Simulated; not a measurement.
# LaSb: the cell at several levels of theory

One table from this session's results is given with a row withheld; the runs are named, their logs left out.

Code: an electronic-structure code. PAW datasets, plane waves, zero pressure. All values are calculated for a non-magnetic cell, which may be hypothetical.

## The structure to begin with

The symmetry is F-43m (No. 216, cubic); conventional cell a = 7.793 Å, 59.16 Å³ an atom. La has 4 Sb at 3.37 Å; Sb has 4 La at 3.37 Å.

As a file:

```
La Sb
1.0
     0.00000    3.89654    3.89654
     3.89654    0.00000    3.89654
     3.89654    3.89654    0.00000
La Sb
1 1
Direct
  0.00000 0.00000 0.00000
  0.25000 0.25000 0.25000
```

Set-up of the first run:

The input, input.yaml:

```yaml
crystal:
  lattice:
    - [0.0, 3.8965369668, 3.8965369668]
    - [3.8965369668, 0.0, 3.8965369668]
    - [3.8965369668, 3.8965369668, 0.0]
  atoms:
    - { symbol: La, position: [0.0, 0.0, 0.0] }
    - { symbol: Sb, position: [0.25, 0.25, 0.25] }
kpoints:
  mp_grid: { grid: [6, 6, 6] }
hamiltonian:
  xc: pbe
scf:
  occupations: { method: fermi_dirac, width: 0.02 }
relax:
  f_tol: 0.005
  cell: {}
```

Among the steps run: PBE: cell and atoms; Relaxation with r2SCAN; Relaxing with PBEsol; Relaxing with LDA; HSE06: cell and atoms.

One of the session's tables, all rows but one given; the rest of the session is left out.

| level | a (Å) | volume (Å³/atom) |
| --- | --- | --- |
| PBE | 7.283 | 48.279 |
| r2SCAN | 7.274 | 48.108 |
| PBEsol | 7.182 | 46.302 |
| LDA | ? | ? |
| HSE06 | 7.265 | 47.940 |

Estimate the missing values for LDA.

The run gave: a (Å): 7.115; volume (Å³/atom): 45.020. In the column «a (Å)» it is the lowest.

What this shows: From the start to the first minimum the volume moved by -18.4 %. LDA gives the smallest cell and PBE the largest; they differ by 7.2 % in volume, a mean of 2.4 % in length. The meshes differ: PBE 6×6×6, r2SCAN 6×6×6, PBEsol 6×6×6, LDA 6×6×6, HSE06 4×4×4.

Wall time of the runs with 2 atoms in the input: PBEsol relaxation, 5.6 s; LDA relaxation, 7.3 s; r2SCAN relaxation, 8.5 s; PBE relaxation, 9.1 s; HSE06 relaxation, 59 s. They ran on 2 threads (processor not recorded). Each time covers all that its run computed. The program was a development build.
